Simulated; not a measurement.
# CaTi₃: from a trial structure to a relaxed crystal

Level of theory: DFT r2SCAN, scalar-relativistic, plane waves, PAW. Cutoff 500 eV, Γ-centred k mesh, Gaussian smearing, no spin polarisation in the final step.

CaTi₃ was placed on the A15 structure type (Pm-3n, No. 223), with Ca in place of Si, Ti in place of Cr, at a guessed volume.

```xyz
8
Lattice="5.2995 0.0000 0.0000 0.0000 5.2995 0.0000 0.0000 0.0000 5.2995" Properties=species:S:1:pos:R:3 pbc="T T T"
Ca    0.0000    0.0000    0.0000
Ca    2.6497    2.6497    2.6497
Ti    0.0000    2.6497    1.3249
Ti    0.0000    2.6497    3.9746
Ti    1.3249    0.0000    2.6497
Ti    3.9746    0.0000    2.6497
Ti    2.6497    3.9746    0.0000
Ti    2.6497    1.3249    0.0000
```

Cell and atoms relax at zero pressure; the relaxation can't lower the symmetry of the start. After a coarse first stage the cell is made exact in the group found at 0.06 Å.

The zero of energy is the elements' standard structures at the same level; no fitted shifts are applied.

Q: Which crystal results?

A: It keeps Pm-3n (No. 223). The result has the A15 structure. Conventional cell: a = 5.490 Å. Ca has 12 Ti at 3.07 Å; Ti is coordinated by 2 Ti at 2.75 Å, 4 Ca at 3.07 Å and 8 Ti at 3.36 Å.

```cif
data_structure
_symmetry_space_group_name_H-M 'Pm-3n'
_symmetry_Int_Tables_number 223
_cell_length_a 5.4903
_cell_length_b 5.4903
_cell_length_c 5.4903
_cell_angle_alpha 90.000
_cell_angle_beta 90.000
_cell_angle_gamma 90.000
_cell_volume 165.49
loop_
_atom_site_label
_atom_site_type_symbol
_atom_site_symmetry_multiplicity
_atom_site_Wyckoff_symbol
_atom_site_fract_x
_atom_site_fract_y
_atom_site_fract_z
_atom_site_occupancy
Ca1 Ca 2 a 0.00000 0.00000 0.00000 1
Ti1 Ti 6 c 0.00000 0.50000 0.25000 1
```

Q: What are its volume, energy, density and gap?

A: The volume per atom is 20.69 Å³ and the density is 3.69 g/cm³. The energy over the elements is 0.77 eV/atom. The gap on the 8×8×8 mesh is 0 eV (a metal).

The final run used a 8×8×8 mesh on its 8-atom cell and 0.10 eV smearing. For metals, differences of a few meV/atom aren't resolved. Symmetry constrained the relaxation, so the result can be a saddle point. The steps took of the order of 4 core-minutes in all.